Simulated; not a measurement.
**AgBr: a single-point run**

Aim: a sound single-point run of AgBr. The structure is shown as the input types it.

The COD entry's cell or inner coordinates are ideal or old and differ from later refinements, so a difference from it is no clean test against experiment.

Computed with an electronic-structure code (density functional or hybrid calculation with the settings of its input, plane waves (as first typed), unless a step's input says otherwise).

## Step 1: Starting point

It takes space group Fm-3m (No. 225, cubic). The conventional cell has a = 5.786 Å, b = 5.786 Å, c = 5.786 Å, α = 90.00°, β = 90.00°, γ = 90.00°. Around Ag (site symmetry m-3m) lie 6 Br at 2.89 Å. Around Br (site symmetry m-3m) lie 6 Ag at 2.89 Å.

As a file:

```cif
data_structure
_symmetry_space_group_name_H-M 'P 1'
_symmetry_Int_Tables_number 1
_cell_length_a 4.0910
_cell_length_b 4.0910
_cell_length_c 4.0910
_cell_angle_alpha 60.000
_cell_angle_beta 60.000
_cell_angle_gamma 60.000
_cell_volume 48.41
loop_
_atom_site_label
_atom_site_type_symbol
_atom_site_fract_x
_atom_site_fract_y
_atom_site_fract_z
_atom_site_occupancy
Ag1 Ag 0.00000 0.00000 0.00000 1
Br1 Br 0.50000 0.50000 0.50000 1
```

## Step 2: The calculation

File input.yaml:

```yaml
crystal:
  lattice:
    - [0.0, 2.8927622861, 2.8927622861]
    - [2.8927622861, 0.0, 2.8927622861]
    - [2.8927622861, 2.8927622861, 0.0]
  atoms:
    - { symbol: Ag, position: [0.0, 0.0, 0.0] }
    - { symbol: Br, position: [0.5, 0.5, 0.5] }
kpoints:
  mp_grid: { grid: [6, 6, 6] }
hamiltonian:
  xc: pw91
scf:
  occupations: { method: fixed }
  n_extra_bands: 4
output:
  forces: true
  stress: true
  eigenvalues: true
```

Run with:

```
$ dft run input.yaml --threads 4 --pin off --max-ram 3686MiB --backend cpu --events-out ev --progress --plain --runs-dir out
```

**Question.** How will this run end, and is anything wrong with its input?

The program refused the input before any cycle. It says: «line 12 column 7: hamiltonian.xc: unknown variant `pw91`, expected one of `lda`, `lda-pw`, `pw92`, `pbe`, `pbesol`, `rpbe`, `revpbe`, `blyp`, ...»

The suspect setting: hamiltonian.xc is pw91. No functional of that name is defined in this program.

Remedy: set hamiltonian.xc to pbe. Any name on the list would pass the check; a listed functional of a like name need not be the same functional.

Time and hardware: the run behind this (2 atoms in its input) lasted 0.01 s of wall time on 4 threads of Arm Neoverse V1. The host was shared, and the program was a development build.
